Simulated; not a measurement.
An input:

```yaml
crystal:
  lattice:
    - [14.0, 0.0, 0.0]
    - [0.0, 14.4, 0.0]
    - [0.0, 0.0, 14.8]
  atoms:
    - { symbol: Ge, position: [0.5, 0.5, 0.5], spin: 0.01 }
  symmetry: { detect: false, time_reversal: true }
hamiltonian:
  xc: blyp
  pseudopotentials:
    kind: paw
    paw:
      Ge: "pseudopotentials/Ge.paw"
basis:
  ecutwfc: 420
  fft_grid_basis: typed
kpoints:
  mp_grid: { grid: [1, 1, 1], shift: [0, 0, 0] }
magnetization:
  spin_polarized: true
scf:
  occupations: { method: fermi_dirac, width: 0.01 }
```

Output

```
Engine: dft, aarch64-unknown-linux-gnu
Pseudopotentials: kind: paw
Pseudopotential: Ge, paw, valence charge 14, recommended cutoff 420 eV (normal) 
Functional definition: BLYP
  parameter beta = 0.0042
  parameter a = 0.04918
  parameter b = 0.132
  parameter c = 0.2533
  parameter d = 0.349
  exchange = b88_x(beta = beta)
  correlation = lyp_c(a = a, b = b, c = c, d = d)
Crystal: 1 atoms, lattice volume = 2983.680 Å³
Basis set: ecut = 420 eV, 58327 PW (Γ), exchange–correlation on 192×200×200 points (8 copies of the dense FFT grid, shifted against one another)
Bands: 12, of which v1, the nominal top of the filled ones, is band 7 counted from 1 (6 counted from 0)
Symmetry: 1 space group operations
k-points: 1
Non-local potential: Ge, projectors of the file, l = 0: 2, l = 1: 2, l = 2: 3, l = 3: 1
PAW form: soft (Blöchl's): semilocal exchange-correlation on the pseudo side does not see the compensation charge
PAW frozen core: Ge, regenerated for the run's functional, and the local potential with it (the file was generated under x = pbe(κ = 0.804, μ = 0.2195149727645171), c = pbe(β = 0.06672455060314922))
PAW one-centre angular grid: Ge, 590 points (default); XC on 64 Gauss nodes
Initial density: superposition of atomic densities (neutral atoms: chi_scale 0, normalization atom)
Starting moments: Σ|m| = 0.01 μB on 1 of 1 site
Initial wavefunctions: pseudopotential atomic-orbital guess
Functional: x = b88, c = lyp
iter 1 solved again at ethr=4.71e-6 eV; its pass at ethr=3.10e-3 eV (dr2=6.60e-4 eV) is discarded
SCF iter   1: F=—  HF=-4301.443529 eV  |F-HF|=—  |Δ(HF+E_count)|=         —  Δρ=2.86e-4 (↑2.86e-4 ↓2.31e-4)  dr2=7.82e-4  dr2_m=1.29e-3  M=0.148 μB ∫|m|=0.148 μB  β_m=1.00  ethr=4.71e-6  ⟨swp⟩=6.0  Hψ=221  notcnv=0
spin=Collinear: Resta preconditioning applied to the charge; magnetization (m = ρ↑ − ρ↓) channel mixes plain (no charge-response kernel on spin).
SCF iter   2: F=—  HF=-4301.505211 eV  |F-HF|=—  |Δ(HF+E_count)|=   6.17e-2  Δρ=2.81e-3 (↑2.81e-3 ↓2.80e-3)  dr2=2.99e-4  dr2_m=2.15e-1  M=1.997 μB ∫|m|=1.998 μB  β_m=1.00  ethr=4.71e-6  ⟨swp⟩=3.5  Hψ=54  notcnv=0
SCF iter   3: F=—  HF=-4301.994103 eV  |F-HF|=—  |Δ(HF+E_count)|=   4.89e-1  Δρ=2.56e-4 (↑2.56e-4 ↓1.71e-4)  dr2=3.95e-3  dr2_m=1.05e-3  M=2.000 μB ∫|m|=2.000 μB  β_m=1.00  ethr=2.14e-6  ⟨swp⟩=10.0  Hψ=95  notcnv=0
...
SCF iter  53: F=—  HF=-4301.964905 eV  |F-HF|=—  |Δ(HF+E_count)|=   1.92e-3  Δρ=6.51e-4 (↑6.51e-4 ↓3.20e-6)  dr2=1.97e-2  dr2_m=2.89e-3  M=2.000 μB ∫|m|=2.006 μB  β_m=0.10  ethr=2.14e-6  ⟨swp⟩=4.0  Hψ=54  notcnv=0  defer=2
SCF iter  54: F=—  HF=-4301.966556 eV  |F-HF|=—  |Δ(HF+E_count)|=   1.65e-3  Δρ=5.83e-4 (↑5.83e-4 ↓3.85e-5)  dr2=1.75e-2  dr2_m=2.11e-3  M=2.000 μB ∫|m|=2.005 μB  ethr=2.14e-6  ⟨swp⟩=1.0  Hψ=85  notcnv=0
Mixer restart at iter 54: flushing history
iteration 54: the SCF's residuals had fallen too slowly under its mixing. It goes on by minimising its free energy, and can end on another state than longer mixing would; under `scf.algorithm: density_mixing` no SCF does so, but by `scf.convergence.dm_fallback`
SCF iter  55: F=—  HF=-4301.972447 eV  |F-HF|=—  |Δ(HF+E_count)|=   5.89e-3  Δρ=7.29e-5 (↑5.27e-5 ↓7.29e-5)  dr2=3.55e-4  dr2_m=4.42e-5  M=2.000 μB ∫|m|=2.000 μB  ethr=2.14e-6  ⟨swp⟩=8.5  Hψ=281  notcnv=0
SCF iter  56: F=—  HF=-4301.984464 eV  |F-HF|=—  |Δ(HF+E_count)|=   1.20e-2  Δρ=6.89e-5 (↑6.89e-5 ↓5.33e-5)  dr2=4.08e-4  dr2_m=2.31e-5  M=2.000 μB ∫|m|=2.000 μB  ethr=2.14e-6  ⟨swp⟩=10.5  Hψ=212  notcnv=0
SCF iter  57: F=—  HF=-4301.984363 eV  |F-HF|=—  |Δ(HF+E_count)|=   1.01e-4  Δρ=1.29e-5 (↑1.29e-5 ↓9.21e-6)  dr2=6.22e-6  dr2_m=1.04e-6  M=2.000 μB ∫|m|=2.000 μB  ethr=2.14e-6  ⟨swp⟩=9.0  Hψ=147  notcnv=0
SCF iter  58: F=—  HF=-4301.984366 eV  |F-HF|=—  |Δ(HF+E_count)|=   2.66e-6  Δρ=1.49e-6 (↑1.16e-6 ↓1.49e-6)  dr2=7.51e-8  dr2_m=1.62e-8  M=2.000 μB ∫|m|=2.000 μB  ethr=7.14e-10  ⟨swp⟩=5.0  Hψ=118  notcnv=0
SCF iter  59: F=-4301.984366 eV  HF=-4301.984366 eV  |F-HF|=2.13e-8  |Δ(HF+E_count)|=   1.87e-7  Δρ=3.74e-7 (↑3.74e-7 ↓3.15e-7)  dr2=1.14e-8  dr2_m=6.63e-10  M=2.000 μB ∫|m|=2.000 μB  ethr=5.36e-10  ⟨swp⟩=2.0  Hψ=85  notcnv=0
iter 60 did not close the SCF: its close was put off for the exchange–correlation potential of the local minority spin (scf_convergence_deferred on its scf_iter line)
SCF iter  60: F=-4301.984366 eV  HF=-4301.984366 eV  |F-HF|=2.13e-8  |Δ(HF+E_count)|=  9.09e-11  Δρ=3.74e-7 (↑3.74e-7 ↓3.15e-7)  dr2=1.14e-8  dr2_m=6.67e-10  M=2.000 μB ∫|m|=2.000 μB  ethr=8.12e-11  ⟨swp⟩=1.0  Hψ=78  notcnv=0
SCF iter  61: F=-4301.984366 eV  HF=-4301.984366 eV  |F-HF|=1.67e-8  |Δ(HF+E_count)|=   1.81e-9  Δρ=5.06e-7 (↑5.06e-7 ↓2.28e-7)  dr2=1.63e-8  dr2_m=9.34e-10  M=2.000 μB ∫|m|=2.000 μB  ethr=8.12e-11  ⟨swp⟩=2.5  Hψ=85  notcnv=0
SCF 1 converged in 61 iterations: F = -4301.984366 eV  dr2 = 1.63e-8
iteration 61: the least curvature of the free energy that was read at this close is 0.492 (0.918 in the run's own bands): not negative
smearing (spin ↑): bands 6 to 8 share 2.000 electrons (bands counted from 0; each is filled to between 0.6664 and 0.6669 of a full level; at each k-point the levels lie within 2.4e-5 eV, against a smearing width of 0.0100 eV). The entropy term TS of this state is 0.0191 eV
SCF converged after 61 iterations
Magnetization: 2.0000 μB (8.0000 up, 6.0000 down)
Absolute magnetization: 2.0036 μB (∫|ρ↑−ρ↓|, with the PAW one-centre terms)
Spin contamination: 0.0003 ħ² per cell (⟨S²⟩ above its minimum at these occupations)
Per-site moments (μB) at R_I (Å): [(1.999927578515011, 5.775)]
Free energy (F): -4301.984366 eV
Harris-Foulkes:  -4301.984366 eV  (|F-HF|=1.67e-8)
Internal energy: -4301.965271 eV  (E = F + TS)
E sigma→0 (E₀):  -4301.974818 eV
Entropy (-TS):   -0.019095 eV (-19.095 meV/atom)
Fermi energy:    -4.042773 eV
--- Per-component energies (eV) ---
  E_band       = -319.318491
  E_kinetic    = 108.109902
  E_local      = -4411.450112  (includes V_loc(G=0)·N_el)
  E_nonlocal   = 408.873912
  E_hartree    = 1968.198445
  E_xc         = -71.800177
  E_vxc        = -58.707379  (∫ρ·V_xc dr)
  E_paw        = -2026.106494  (= ΣΔE_a)
  E_vpaw       = -302.536345  (= ΣTr[D̂ρ^β])
  E_aug_tail   = 0.000281  (compensation charges beyond the density's cutoff)
  E_ewald      = -277.901696
  E_core_change = 0.110668  (= ΣΔE_core)
  E_smearing   = -0.019095  (= −TS)
  E_closure    = -0.000000  (closes the sum)
  Σ components = -4301.984366   (vs F -4301.984366, Δ=0.00e0)
--- Band table (eV) ---
  k-point 0 ↑: bands = ["-28.9243", "-28.9243", "-28.9243", "-28.9242", "-28.9242", "-11.9262", "-4.0497", "-4.0497", "-4.0497", "-0.4083", "0.4199", "0.5031"]
  k-point 0 ↓: bands = ["-28.7811", "-28.7811", "-28.7811", "-28.7810", "-28.7810", "-10.7660", "-2.9470", "-2.9468", "-2.9467", "-0.1571", "0.5242", "0.6907"]
```

Command:

```sh
dft run input.yaml --threads 4 --pin off --max-ram 8192MiB --backend cpu --events-out ev --progress --plain --runs-dir out
```

On 4 threads of Arm Neoverse V1 (shared host) this took about 57 s of wall time and 220 s of CPU time, with 1.7 GiB at the peak.
